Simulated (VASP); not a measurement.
NaCr:

```
Na Cr
1.0
     3.26383    0.00000    0.00000
     0.00000    3.26383    0.00000
     0.00000    0.00000    3.26383
Na Cr
1 1
Direct
  0.50000 0.50000 0.50000
  0.00000 0.00000 0.00000
```

The cell was built by a generator and needn't be a form met in nature.

| Quantity | Value |
| --- | --- |
| Program | VASP 6.6.1 |
| Task | relaxation of cell and atoms |
| Functional | r2SCAN |
| Dispersion | D3(BJ) |
| Potentials or basis | VASP PAW PBE potentials, release 64 (Na_pv, Cr_pv) |
| Cutoff | 600 eV |
| k mesh | 8 × 8 × 8 |
| Occupations | methfessel-paxton, width 0.1 eV |
| Spin | collinear spin, ferromagnetic start |
| Starting moments | [0.0, 3.0] μB |

At the start: pressure 14.7 GPa; volume 17.38 Å³/atom.

Task: Where does the relaxation end?

Result: Over 3 steps the energy falls by 295.5 meV/atom and the volume is 24.07 Å³/atom (+38.5 %); space group Pm-3m (No. 221, to 0.05 Å); moment 5.09 μB per cell.

Step by step:
| step | energy change (eV) | largest force (eV/Å) | pressure (GPa) | volume (Å³) |
| --- | --- | --- | --- | --- |
| 1 | 0.0000 | 0.0000 | 14.67 | 34.77 |
| 2 | -0.4358 | 0.0000 | 3.88 | 43.41 |
| 3 | -0.5911 | 0.0000 | 0.09 | 48.15 |

Final structure:
```cif
data_structure
_symmetry_space_group_name_H-M 'P 1'
_symmetry_Int_Tables_number 1
_cell_length_a 3.6379
_cell_length_b 3.6379
_cell_length_c 3.6379
_cell_angle_alpha 90.000
_cell_angle_beta 90.000
_cell_angle_gamma 90.000
_cell_volume 48.15
loop_
_atom_site_label
_atom_site_type_symbol
_atom_site_fract_x
_atom_site_fract_y
_atom_site_fract_z
_atom_site_occupancy
Na1 Na 0.50000 0.50000 0.50000 1
Cr1 Cr 0.00000 0.00000 0.00000 1
```

Caveat: the volume moved by over 15 % at a fixed basis, so the end points are rough; the PAW data sets were made with another functional, which shifts forces and pressure a little; pairwise dispersion overbinds metals, which lowers pressure and volume.

The r2SCAN+D3(BJ) cell relaxation behind this (2 atoms in its input) took 9.8 min on one MPI rank of Intel Xeon Platinum 8259CL (Skylake/Cascade Lake). Command: `mpirun -np 1 vasp_std > vasp.out`. The host was shared, so the time is rough.
